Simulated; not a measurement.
Theory: DFT PBE, scalar-relativistic, plane waves, PAW. Settings: cutoff 420 eV, Γ-centred meshes spaced at most about 0.3 Å⁻¹, and about 0.25 Å⁻¹ or finer for metals (2π included), Gaussian smearing. No spin polarisation.

All energies are static (0 K, no zero-point motion).

Two relaxed structures of InTe4:

A.

Space group P4/nbm:1 (No. 125). a = 6.562 Å, b = 6.562 Å, c = 8.058 Å, α = 90.00°, β = 90.00°, γ = 90.00°
```csv
atom,site,symmetry,x,y,z
In,2a,422,0.0000,0.0000,0.0000
Te,8m,..m,0.3511,0.8511,0.7516
```

B.

Space group P4/nmm:1 (No. 129). a = 8.836 Å, b = 8.836 Å, c = 4.987 Å, α = 90.00°, β = 90.00°, γ = 90.00°
| atom | site | symmetry | x | y | z |
| --- | --- | --- | --- | --- | --- |
| In | 2a | -4m2 | 0.0000 | 0.0000 | 0.0000 |
| Te | 8i | .m. | 0.5000 | 0.2479 | 0.5874 |

Problem. Which is lower in energy, and by how much?

Solution. B is lower, by 25 meV/atom. A has space group P4/nbm (No. 125), 34.7 Å³/atom and no gap on its mesh; B has space group P4/nmm (No. 129), 38.9 Å³/atom and no gap. Counting Te atoms around In (those within 1.25 times the shortest such distance or 1.15 times the sum of covalent radii; a plus sign parts nearer from farther groups), A has In 8 and B has In 4+4. A holds Te–Te pairs (shortest 2.76 Å); in B the shortest Te–Te distance is 3.10 Å, near bonding range too. Both come from invented guesses. The lowest form computed isn't among them: it has space group R-3m (No. 166), 32.0 Å³/atom and lies 66 meV/atom below the best shown.

For metals, differences of a few meV/atom aren't resolved. No dispersion correction is applied, so the spacing and binding between layers, chains or molecules are poorly described (P4/nbm), and this can change margins and order among such cells. Spin–orbit coupling, which can matter for Te, is left out. Cells relaxed within their symmetry can be saddle points. Some candidate types were left out of the draw beforehand, so a known form may be missing.
